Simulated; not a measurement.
The calculation used DFT PBE, scalar-relativistic, plane waves, PAW. All cells share a 420 eV cutoff and Γ-centred k meshes spaced at most about 0.3 Å⁻¹ (2π included). No spin polarisation in the final relaxations.

Temperature and zero-point effects are left out.

Compare these two cells of Mg3ZnTe4, each relaxed at this level.

A.

```
Mg Zn Te
1.0
     4.53752    0.00000    0.00000
    -2.26876    3.92961    0.00000
     0.00000    0.00000   14.91083
Mg Zn Te
3 1 4
Direct
  0.33333 0.66667 0.00492
  0.33333 0.66667 0.49544
  0.66667 0.33333 0.75029
  0.66667 0.33333 0.25038
  0.33333 0.66667 0.19476
  0.33333 0.66667 0.68450
  0.66667 0.33333 0.43050
  0.66667 0.33333 0.93922
```

B.

```
Mg Zn Te
1.0
     4.53318    0.00000    0.00000
     0.00000    4.53318    0.00000
     0.00000    0.00000   12.92369
Mg Zn Te
3 1 4
Direct
  0.00000 0.00000 0.75663
  0.50000 0.50000 0.50000
  0.00000 0.00000 0.24337
  0.50000 0.50000 0.00000
  0.50000 0.00000 0.62834
  0.00000 0.50000 0.37166
  0.50000 0.00000 0.11486
  0.00000 0.50000 0.88514
```

Task: Which is lower in energy, and by how much?

Result: B is lower, by 3 meV/atom. A has Mg and Zn ordered on wurtzite sites, space group P3m1 (No. 156), 33.2 Å³/atom and a gap of 1.48 eV on its mesh; B has Mg and Zn ordered on zinc blende sites, space group P-4m2 (No. 115), 33.2 Å³/atom and a gap of 1.82 eV. In A, around Mg on its first site lie 4 Te at 2.80–2.83 Å; Zn has 4 Te at 2.69–2.75 Å; around Te on its first site lie 3 Zn at 2.75 Å and 1 Mg at 2.83 Å; 5 more sites not described. In B, Mg on a site of symmetry 2mm is surrounded by 4 Te at 2.81 Å; Zn has 4 Te at 2.71 Å; around Te on its first site lie 4 Mg at 2.81 Å; 2 more sites not described. Both come from invented guesses.

Spin–orbit coupling, which can matter for Te, is left out. Kohn–Sham gaps at this level usually fall short of measured ones. The missing spin–orbit coupling can work the other way here. With atoms moved at random, P-4m2 came back. Other cells relaxed within their symmetry can be saddle points.

Time and hardware: of two of the runs behind this (PBE cell relaxation; inputs of 8 atoms), the shorter needed 52 s of wall time and the longer 71 s, on one thread of Intel Xeon 6975P-C (Granite Rapids). Launch command: `dft run input.yaml --threads 1 --pin off --max-ram 2560MiB --backend cpu --events-out ev --progress --plain --runs-dir out`. The hosts were shared, and the program was a development build.
